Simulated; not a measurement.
Theory: DFT PBE, scalar-relativistic, plane waves, PAW. All cells share a 420 eV cutoff and Γ-centred k meshes spaced about 0.3 Å⁻¹ or finer (0.25 for metals, 2π included). No spin polarisation.

All energies are static (0 K, no zero-point motion).

Two forms of Hf₅Cl₂ were relaxed alike.

A.

```xyz
14
Lattice="3.2939 0.0000 0.0000 -1.6469 2.8526 0.0000 0.0000 0.0000 35.2631" Properties=species:S:1:pos:R:3 pbc="T T T"
Hf    0.0000    1.9017    3.8841
Hf    0.0000    1.9017    8.8158
Hf    0.0000    0.0000    6.2926
Hf    0.0000    1.9017   13.7474
Hf    0.0000    0.0000   11.3389
Hf    1.6469    0.9509   31.3790
Hf    0.0000    0.0000   28.9705
Hf    1.6469    0.9509   21.5157
Hf    1.6469    0.9509   26.4473
Hf    0.0000    0.0000   23.9242
Cl    1.6469    0.9509    2.0881
Cl    1.6469    0.9509   15.5435
Cl    0.0000    1.9017   33.1750
Cl    0.0000    1.9017   19.7196
```

B.

```xyz
7
Lattice="1.6397 0.9467 17.7791 -1.6397 0.9467 17.7791 0.0000 -1.8934 17.7791" Properties=species:S:1:pos:R:3 pbc="T T T"
Hf    0.0000    0.0000   12.7740
Hf    0.0000    0.0000   40.5633
Hf    0.0000    0.0000    0.0000
Hf    0.0000    0.0000   32.9771
Hf    0.0000    0.0000   20.3602
Cl    0.0000    0.0000   46.5292
Cl    0.0000    0.0000    6.8081
```

**Question.** Which form is favoured at zero pressure, and by what margin per atom?

**Answer.** A is lower, by 29 meV/atom. A has space group P6_3/mmc (No. 194), 23.7 Å³/atom and no gap on its mesh; B has space group R-3m (No. 166), 23.7 Å³/atom and no gap. In A, around Hf on a site of symmetry 3m lie 3 Cl at 2.62 Å, 3 Hf at 3.07 Å and 6 Hf at 3.29 Å; Hf on a site of symmetry -6m2 is surrounded by 12 Hf at 3.16–3.29 Å; Cl has 3 Hf at 2.62 Å and 6 Cl at 3.29 Å; 1 more site not described. In B, Hf on a site of symmetry 3m is surrounded by 3 Cl at 2.61 Å, 3 Hf at 3.08 Å and 6 Hf at 3.28 Å; Hf on a site of symmetry -3m has 12 Hf at 3.20–3.28 Å; Cl is surrounded by 3 Hf at 2.61 Å and 6 Cl at 3.28 Å; 1 more site not described. Both come from trial cells of a structure search.

For metals, differences of a few meV/atom aren't resolved. These runs have no spin–orbit coupling, which can matter for Hf. With atoms moved at random, A came back. B had no clear such test and can be a saddle point.

Of two of the runs behind this (PBE cell relaxation; inputs of 7 to 14 atoms), the shorter took 5.7 min of wall time and the longer 11 min, on one thread of Intel Xeon 6975P-C (Granite Rapids). Launch command: `dft run input.yaml --threads 1 --pin off --max-ram 2560MiB --backend cpu --events-out ev --progress --plain --runs-dir out`. The hosts were shared with other jobs. The program was a development build.
